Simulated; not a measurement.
The calculation used an electronic-structure code, DFT PBE, scalar-relativistic, plane waves, PAW. All cells share a 420 eV cutoff and Γ-centred k meshes spaced at most about 0.3 Å⁻¹ (about 0.25 or finer for metals, 2π included). Spin is collinear in cells that carry moments; the others ran without spin or lost their moments.

Temperature and zero-point effects are left out.

**Question.** Order these relaxed structures of CaRu2O5 by energy, lowest first, with the energy over the lowest of them.
A. (parallel moments up to 0.2 μB) Space group P6/mmm (No. 191), hexagonal, a = 6.603 Å, c = 3.743 Å. Around Ca lie 6 O at 3.30 Å and 2 Ca at 3.74 Å; Ru has 5 O at 1.87–1.91 Å; O on a site of symmetry mmm has 2 Ru at 1.91 Å, 4 O at 2.67 Å, 4 O at 3.30 Å and 2 Ca at 3.30 Å; around O on a site of symmetry -6m2 lie 2 Ru at 1.87 Å.
B. (no moments) Space group P-3m1 (No. 164), trigonal, a = 5.287 Å, c = 6.670 Å. Around Ca lie 6 O at 2.64 Å and 6 Ru at 3.28 Å; Ru is surrounded by 1 O at 1.67 Å, 3 O at 1.94 Å and 3 Ca at 3.28 Å; around O on a site of symmetry 3m lies 1 Ru at 1.67 Å; O on a site of symmetry 2/m has 2 Ru at 1.94 Å, 4 O at 2.64 Å and 2 Ca at 2.64 Å.
C. (parallel moments up to 0.4 μB) Space group P4/mmm (No. 123), tetragonal, a = 4.106 Å, c = 6.431 Å. Ca is surrounded by 8 O at 2.50 Å; Ru has 2 O at 1.79 Å and 2 O at 2.05 Å; O on a site of symmetry 4/mmm has 4 Ru at 2.05 Å; O on a site of symmetry 2mm is surrounded by 1 Ru at 1.79 Å and 2 Ca at 2.50 Å.

**Answer.** C (0 meV/atom), B (334 meV/atom), A (512 meV/atom). Counting O atoms around Ca and Ru (those within 1.25 times the shortest such distance or 1.15 times the sum of covalent radii; a plus sign parts nearer from farther groups; the shortest distance is added where it is long for a bond): C has Ca 8, Ru 2+2; B has Ca 6, Ru 1+3; A has Ca 6 from 3.3 Å, Ru 5. All come from invented guesses.

No dispersion correction is applied, so the spacing and binding between layers, chains or molecules are poorly described (P-3m1), and this can change margins and order among such cells. A magnetic state wasn't ruled out in cells without spin, among them P-3m1. The magnetic state reached may not be the lowest. Cells relaxed within their symmetry can be saddle points. Some candidate types were left out of the draw beforehand, so a known form may be missing.
